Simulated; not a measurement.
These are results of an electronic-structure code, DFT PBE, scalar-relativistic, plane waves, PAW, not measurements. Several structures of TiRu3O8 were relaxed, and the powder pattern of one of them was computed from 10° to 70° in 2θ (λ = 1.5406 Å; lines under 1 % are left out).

Cu Kα1 powder pattern (kinematic, no thermal factors).
```csv
2θ (°),relative intensity
17.75,2
23.27,2
24.94,100
29.42,3
34.37,2
35.76,16
35.95,19
37.84,25
47.57,23
51.61,18
54.45,21
60.91,7
61.04,14
65.88,11
69.56,6
```

Question: Which structure gives it?
A. Space group Immm (No. 71), orthorhombic, a = 5.881 Å, b = 6.612 Å, c = 6.618 Å. Ti has 4 O at 1.94 Å, 2 O at 2.08 Å and 2 Ru at 2.94 Å; Ru on a site of symmetry 2mm is surrounded by 6 O at 1.98 Å; O on a site of symmetry m has 1 Ti at 1.94 Å and 2 Ru at 1.98–2.02 Å; 3 more sites not described.
B. Space group Cmmm (No. 65), orthorhombic, a = 6.590 Å, b = 6.598 Å, c = 5.919 Å. Ti is surrounded by 6 O at 1.96–2.03 Å and 2 Ru at 2.96 Å; Ru on a site of symmetry mm2 has 6 O at 1.98–1.99 Å; O on a site of symmetry m is surrounded by 1 Ti at 1.96 Å and 2 Ru at 1.98–2.00 Å; 3 more sites not described.
C. Space group P-4m2 (No. 115), tetragonal, a = 3.820 Å, c = 9.984 Å. Ti is surrounded by 6 O at 1.96–2.02 Å and 4 Ru at 3.15 Å; around Ru on a site of symmetry -4m2 lie 6 O at 1.97–2.00 Å; O on its first site is surrounded by 2 Ru at 1.97 Å and 1 Ti at 2.02 Å; 4 more sites not described.

Answer: C. Its strongest line, at 2θ = 24.94°, has d = λ/(2 sin θ) = 3.567 Å and is the (1 0 1) reflection of the conventional P-4m2 cell with a = 3.820 Å, c = 9.984 Å. The others have their strongest lines at 36.0° (A); 35.9° (B).

The cells needn't be stable.
